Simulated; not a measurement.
**Sb started on a Ba site and an O vacancy, 5.12 Å apart on the ideal sites in cubic perovskite BaZrO3, 39 atoms, charge −1**

All numbers come from an electronic-structure code (PAW, plane waves, no spin–orbit coupling) at the single k point (¼, ¼, ¼) without its symmetry partners. The atoms were relaxed with PBEsol in a fixed cell; other functionals are single points on those atoms unless said otherwise. The valence top and gap of the host come from its small cell on a dense mesh, with the band extrema sought between the mesh points, lined up by the mean potential, PBEsol gap 3.17 eV, r²SCAN gap 3.78 eV. The charge correction uses an assumed dielectric constant of 40.

Relaxed structure:

```
CELL_PARAMETERS angstrom
8.36196 0.00000 0.00000
0.00000 8.36196 0.00000
0.00000 0.00000 8.36196
ATOMIC_POSITIONS crystal
Ba 0.99997 0.00082 0.99865
Ba 0.99566 0.00089 0.50028
Ba 0.98900 0.50621 0.99979
Ba 0.97343 0.51247 0.49876
Ba 0.50300 0.99831 0.99928
Ba 0.50768 0.98391 0.50001
Ba 0.50517 0.50363 0.00193
Sb 0.42242 0.50531 0.50053
Zr 0.26188 0.26820 0.27977
Zr 0.26035 0.26832 0.72173
Zr 0.24990 0.75250 0.23946
Zr 0.25117 0.74940 0.75914
Zr 0.75006 0.25315 0.25027
Zr 0.74955 0.25288 0.75005
Zr 0.74726 0.75085 0.25102
Zr 0.74661 0.74905 0.74839
O 0.25908 0.16803 0.50071
O 0.23370 0.76301 0.99990
O 0.26516 0.72386 0.49936
O 0.77018 0.24864 0.00005
O 0.74142 0.24382 0.50025
O 0.76723 0.75789 0.00020
O 0.75689 0.76435 0.50025
O 0.00544 0.25423 0.26259
O 0.00606 0.25566 0.73715
O 0.00193 0.75332 0.26293
O 0.00297 0.74679 0.73712
O 0.49559 0.24598 0.20839
O 0.49582 0.24329 0.78741
O 0.50109 0.76593 0.22906
O 0.50158 0.76734 0.77395
O 0.24909 0.00265 0.23099
O 0.24702 0.99915 0.77011
O 0.23610 0.49564 0.18971
O 0.24215 0.49002 0.82183
O 0.75209 0.00349 0.25088
O 0.75605 0.00274 0.75017
O 0.76156 0.50257 0.24264
O 0.75977 0.50204 0.76015
```

Chemical potentials μ are those of reference phases of the elements at zero temperature by the same functional (the usual solids, diamond for C, grey Sn, and the molecules H2, N2, O2, F2, Cl2, Br2 and S8).

| functional | E(defect) − E(host) − Σ nμ + q·E_VBM (eV) | monopole (eV) | alignment (eV) | formation energy at E_F = VBM (eV) | moment (μB) | wall time, shared host |
| --- | --- | --- | --- | --- | --- | --- |
| PBEsol | 14.37 | 0.06 | 0.19 | 14.62 | 0 (no spin) | 54 s on NVIDIA H100 (relaxation) |

(1) Estimate the formation energy and moment that r²SCAN gives on these atoms.

(2) How does the monopole term follow by hand for this cubic cell?

r²SCAN one-electron levels near the gap (the ten most localised at most), from the host's valence top, not corrected for the charge's images:

```csv
level (eV),spin,filling,atoms sharing it,element of the atom with most weight
-0.29,both,2.00,10.7,O
-0.26,both,2.00,12.2,spread
-0.15,both,2.00,10.1,O
1.91,both,2.00,4.2,Sb
2.35,both,2.00,4.9,Sb
3.63,both,0.00,13.5,spread
3.87,both,0.00,10.6,Sb
```

All elements are taken at their own reference at once; growth conditions shift these energies, within the limits that competing phases set.

The ideal cubic host may itself distort, and that gain is in these energies.

One k point and a cell of this size can leave errors of several tenths of an eV in such numbers.

Results:

(1) 16.00 eV at E_F = VBM (15.74 eV before the monopole term 0.06 eV and the alignment 0.20 eV), moment 0 (no spin).

(2) q²·α·e²/(4πε₀)/(2εL) with the Madelung constant α = 2.837 and e²/4πε₀ = 14.40 eV·Å: 1 × 2.837 × 14.40 / (2 × 40 × 8.362) = 0.06 eV.
